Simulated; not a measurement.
# Na started on a Ti site in cubic perovskite BaTiO3, 40 atoms, charge 0

All numbers come from an electronic-structure code (PAW, plane waves, no spin–orbit coupling) at the single k point (¼, ¼, ¼) without its symmetry partners. The atoms were relaxed with PBEsol in a fixed cell; other functionals are single points on those atoms unless said otherwise. The valence top and gap of the host come from its small cell on a dense mesh, with the band extrema sought between the mesh points, lined up by the mean potential, PBEsol gap 1.81 eV, r²SCAN gap 2.22 eV.

Relaxed structure:

```
CELL_PARAMETERS angstrom
7.94042 0.00000 0.00000
0.00000 7.94042 0.00000
0.00000 0.00000 7.94042
ATOMIC_POSITIONS crystal
Ba 0.00280 0.00090 0.00231
Ba 0.00144 0.00110 0.49616
Ba 0.00290 0.49792 0.00215
Ba 0.00136 0.49725 0.49681
Ba 0.49658 0.00117 0.00114
Ba 0.49734 0.00206 0.49650
Ba 0.49676 0.49742 0.00045
Ba 0.49707 0.49733 0.49666
Na 0.25010 0.24877 0.24990
Ti 0.24741 0.24756 0.74815
Ti 0.24899 0.75309 0.24998
Ti 0.24222 0.74606 0.74780
Ti 0.74881 0.25120 0.24503
Ti 0.75309 0.24113 0.75187
Ti 0.74630 0.74762 0.24167
Ti 0.74304 0.74215 0.74258
O 0.25354 0.25155 0.98083
O 0.25297 0.25290 0.51844
O 0.25288 0.75016 0.99832
O 0.25277 0.75274 0.50398
O 0.75114 0.25248 0.99891
O 0.75143 0.25302 0.50543
O 0.75312 0.75250 0.00470
O 0.75309 0.75240 0.50519
O 0.98136 0.24758 0.25665
O 0.99845 0.25250 0.75110
O 0.00016 0.74955 0.25225
O 0.00525 0.75305 0.75252
O 0.51900 0.24806 0.25579
O 0.50535 0.25313 0.75067
O 0.50584 0.75197 0.25180
O 0.50594 0.75289 0.75258
O 0.24948 0.98074 0.24600
O 0.25201 0.00022 0.74928
O 0.25458 0.51854 0.25143
O 0.25200 0.50675 0.74960
O 0.75030 0.99836 0.25128
O 0.75354 0.00549 0.75314
O 0.75041 0.50460 0.25113
O 0.75370 0.50581 0.75329
```

Chemical potentials μ are those of reference phases of the elements at zero temperature by the same functional (the usual solids, diamond for C, grey Sn, and the molecules H2, N2, O2, F2, Cl2, Br2 and S8).

```csv
functional,E(defect) − E(host) − Σ nμ + q·E_VBM (eV),monopole (eV),alignment (eV),formation energy at E_F = VBM (eV),moment (μB),"wall time, shared host"
PBEsol,10.95,0.00,0.00,10.95,1.0 (absolute 2.8),63 s on NVIDIA GB300 (relaxation)
```

(1) Estimate the formation energy and moment that r²SCAN gives on these atoms.

r²SCAN one-electron levels near the gap (the ten most localised at most), from the host's valence top:

| level (eV) | spin | filling | atoms sharing it | element of the atom with most weight |
| --- | --- | --- | --- | --- |
| -0.28 | up | 1.00 | 21.3 | spread |
| -0.26 | up | 1.00 | 20.7 | spread |
| -0.25 | down | 1.00 | 16.4 | spread |
| -0.20 | up | 1.00 | 11.2 | O |
| -0.16 | down | 1.00 | 14.2 | spread |
| -0.12 | down | 1.00 | 12.2 | spread |
| 0.00 | up | 0.00 | 7.9 | O |
| 0.01 | down | 0.00 | 14.4 | spread |
| 0.13 | down | 0.00 | 9.4 | O |

PBEsol tends to spread a hole over several anions where a hybrid would trap it on one, and single points on PBEsol atoms lack that distortion.

All elements are taken at their own reference at once; growth conditions shift these energies, within the limits that competing phases set.

The ideal cubic host may itself distort, and that gain is in these energies.

One k point and a cell of this size can leave errors of several tenths of an eV in such numbers.

Answers

(1) 11.65 eV at E_F = VBM, moment 1.0 (absolute 3.1) μB.
